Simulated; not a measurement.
## La4ZrO: competing structures

Level of theory: DFT PBE, scalar-relativistic, plane waves, PAW. Settings: cutoff 420 eV, Γ-centred meshes spaced at most about 0.3 Å⁻¹, and about 0.25 Å⁻¹ or finer for metals (2π included), Gaussian smearing. Spin is collinear in cells that carry moments; the others ran without spin or lost their moments.

Energies over the elements count from the elements' standard structures at the same level (O₂ as a molecule), with no fitted energy shifts.

All energies are static (0 K, no zero-point motion). The comparison covers the computed candidates alone. Another magnetic order may lie lower.

Invented guesses were relaxed alike, and ends that match in structure, energy and magnetic state were merged. ΔE counts from the first row. Coordination counts La or Zr atoms around O (for each partner element, those within 1.25 times its shortest distance or 1.15 times the sum of covalent radii, where it is the nearest in units of that sum or under 1.3; a plus sign parts groups by distance over the sum of covalent radii; the shortest distance is added where it exceeds 1.18 times the sum of covalent radii). The ends were matched against large subsets of the Crystallography Open Database and the Materials Project, so a missing match doesn't prove that a structure is unreported.

| # | reached from | type and space group | atoms | Å³/atom | coordination | ΔE (meV/atom) | gap on mesh (eV) | moments | in databases |
| --- | --- | --- | --- | --- | --- | --- | --- | --- | --- |
| 1 | random cell | I4/mmm (No. 139) | 6 | 34.5 | O 2 | 0 | 0.00 | none | no match |
| 2 | random cell | F-43m (No. 216) | 6 | 44.5 | O 4 | 87 | 0.00 | parallel, 2.1 μB, with smaller opposite ones on La | no match |
| 3 | YbCdCu4 type (F-43m) | F-43m (No. 216) | 6 | 30.0 | O 12 from 3.7 Å | 550 | 0.00 | parallel, 0.6 μB | no match |
| 4 | EuAlAg4 type (P-6m2) | P-6m2 (No. 187) | 6 | 32.0 | O 3+12 from 3.7 Å | 745 | 0.00 | none | no match |

The lowest: Space group I4/mmm (No. 139), tetragonal, a = 6.564 Å, c = 9.614 Å. Around La on a site of symmetry 4mm lie 1 O at 2.04 Å, 1 Zr at 2.77 Å, 4 La at 3.30 Å and 1 La at 4.08 Å; La on a site of symmetry -4m2 is surrounded by 4 La at 3.30 Å, 4 O at 4.07 Å and 4 Zr at 4.07 Å; around Zr lie 2 La at 2.77 Å and 8 La at 4.07 Å; O has 2 La at 2.04 Å. Its energy over the elements is +0.13 eV/atom. A positive value: parting into the elements would lower its energy. An observed structure of this formula, if there is one, may be missing.

```
La Zr O
1.0
    -3.28209    3.28209    4.80687
     3.28209   -3.28209    4.80687
     3.28209    3.28209   -4.80687
La Zr O
4 1 1
Direct
  0.71210 0.71210 0.00000
  0.28790 0.28790 0.00000
  0.75000 0.25000 0.50000
  0.25000 0.75000 0.50000
  0.00000 0.00000 0.00000
  0.50000 0.50000 0.00000
```

The second: Space group F-43m (No. 216), cubic, a = 10.219 Å. La has 1 O at 2.27 Å, 6 La at 3.52–3.71 Å and 3 Zr at 4.25 Å; Zr is surrounded by 12 La at 4.25 Å and 4 O at 4.43 Å; O has 4 La at 2.27 Å and 4 Zr at 4.43 Å. Counting La or Zr atoms around O, the first has O 2 and the second has O 4. Cells relaxed within their symmetry can be saddle points.

```
La Zr O
1.0
     0.00000    5.10959    5.10959
     5.10959    0.00000    5.10959
     5.10959    5.10959    0.00000
La Zr O
4 1 1
Direct
  0.13513 0.62162 0.62162
  0.62162 0.13513 0.62162
  0.62162 0.62162 0.13513
  0.62162 0.62162 0.62162
  0.00000 0.00000 0.00000
  0.75000 0.75000 0.75000
```

Some types were kept out of the candidates beforehand, so the set may lack a known form.
